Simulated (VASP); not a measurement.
A run of VASP 6.6.1:

The input INCAR:

```
SYSTEM = SiC
PREC     = Accurate       ! precision mode
ENCUT    = 520            ! plane-wave cutoff, eV
EDIFF    = 1E-7           ! SCF threshold, eV
ISMEAR   = 0              ! smearing method
SIGMA    = 0.05           ! smearing width, eV
LREAL    = .FALSE.        ! projectors in reciprocal space
LASPH    = .TRUE.         ! aspherical terms in the spheres
NELM     = 100            ! most SCF steps
ALGO     = Normal         ! electronic algorithm
ISIF     = 2              ! what is computed and relaxed
LWAVE    = .FALSE.        ! write WAVECAR
LCHARG   = .TRUE.         ! write CHGCAR
LDIPOL   = .TRUE.       
IDIPOL   = 3            
DIPOL    = 0.5 0.5 0.235
GGA      = PE             ! functional
IVDW     = 12             ! dispersion correction
LELF     = .TRUE.         ! ELF
LVHAR    = .TRUE.       
LVACPOTAV= .TRUE.       
NBANDS   = 11             ! bands
```

KPOINTS

```
regular mesh
0
G
  9 9 1
  0 0 0
```

Contents of POSCAR:

```
SiC
1.0
    3.0912139046      0.0000000000      0.0000000000
   -1.5456069523      2.6770697699      0.0000000000
    0.0000000000      0.0000000000     17.0000000000
C Si
1 1
Direct
    0.3333333333      0.6666666667      0.2352941176
    0.6666666667      0.3333333333      0.2352941176
```

Potentials or basis: VASP PAW PBE potentials, release 64 (C, Si).

Launch:

```sh
$ cat potpaw_PBE.64/C/POTCAR potpaw_PBE.64/Si/POTCAR > POTCAR
$ mpirun -np 1 vasp_std > vasp.out
```

Hardware: 1 thread of AMD EPYC 9R14 (Zen 4), on a shared host.

Estimate the wall time of this run.

Wall time 26 s on 1 thread of AMD EPYC 9R14 (Zen 4), with other jobs on the host, peak memory 0.22 GiB. Counts: scf iterations 23, k points 12.
